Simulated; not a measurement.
# HfS5: from a guess to a relaxed structure

Computed with DFT PBE, scalar-relativistic, plane waves, PAW. Cutoff 420 eV, Gaussian smearing, Γ-centred meshes. Cell and atoms relax first on a coarse mesh and then on a finer one. In between, the cell is made exact in the group found at 0.06 Å. In metals the finer mesh still leaves noise of several meV/atom or more. The steps can't lower the symmetry of their start. No spin polarisation.

The guess for HfS5 was made by a generator: random cell by space group and Wyckoff sites (Cmmm, No. 65). Lengths were set from tabulated atomic sizes, so they are only a guess.

```cif
data_structure
_symmetry_space_group_name_H-M 'P 1'
_symmetry_Int_Tables_number 1
_cell_length_a 5.6609
_cell_length_b 5.6609
_cell_length_c 5.4083
_cell_angle_alpha 90.000
_cell_angle_beta 90.000
_cell_angle_gamma 104.432
_cell_volume 167.84
loop_
_atom_site_label
_atom_site_type_symbol
_atom_site_fract_x
_atom_site_fract_y
_atom_site_fract_z
_atom_site_occupancy
Hf1 Hf 0.50000 0.50000 0.50000 1
S1 S 0.50000 0.50000 0.84065 1
S2 S 0.50000 0.50000 0.15935 1
S3 S 0.25338 0.25338 0.00000 1
S4 S 0.74662 0.74662 0.00000 1
S5 S 0.00000 0.00000 0.00000 1
```

Energies over the elements count from the elements' standard structures at the same level, with no fitted energy shifts.

**Question.** Describe the relaxed structure.

**Answer.** The symmetry stays Cmmm (No. 65). The volume per atom grows by 24.5 %, from 28.0 to 34.8 Å³. The shortest distance goes from 1.72 Å (S–S) to 1.98 Å (S–S). The energy falls by about 3.3 eV/atom (the start's value is from the coarse mesh). The end is written in a standard setting, so origin, axes and order of atoms can differ from the start's. Conventional cell: a = 6.309 Å, b = 8.144 Å, c = 8.135 Å. Hf is surrounded by 2 S at 2.33 Å; around S on a site of symmetry mm2 lie 1 Hf at 2.33 Å and 2 S at 2.72 Å; around S on a site of symmetry m2m lie 1 S at 1.98 Å and 2 S at 2.72 Å; S on a site of symmetry mmm is surrounded by 2 S at 1.98 Å.

```
Hf S
1.0
     3.15446   -4.07209    0.00000
     3.15446    4.07209    0.00000
     0.00000    0.00000    8.13514
Hf S
1 5
Direct
  0.50000 0.50000 0.50000
  0.50000 0.50000 0.78615
  0.50000 0.50000 0.21385
  0.75747 0.24253 0.00000
  0.24253 0.75747 0.00000
  0.00000 0.00000 0.00000
```

**Question.** Give its energy and gap.

**Answer.** The energy over the elements is +0.75 eV/atom and the gap on the 8×8×6 mesh of the 6-atom cell is 0 eV (a metal).

It can't be a ground state, since the elements alone are lower.

The last run used Gaussian smearing of 0.10 eV. No dispersion correction is applied, so the spacing and binding between layers, chains or molecules are poorly described. These runs have no spin–orbit coupling, which can matter for Hf. The reference form of S is held partly by dispersion forces, which this level lacks. Symmetry constrained the relaxation, so the result can be a saddle point. In all, the 3 runs took 15 min on 1 thread of Intel(R) Xeon(R) Processor @ 2.50GHz (Skylake/Cascade Lake), on a shared host. Another cell of HfS5 relaxed alike, in I4/m, lies 0.85 eV/atom lower, so this cell isn't the stable form at this level.
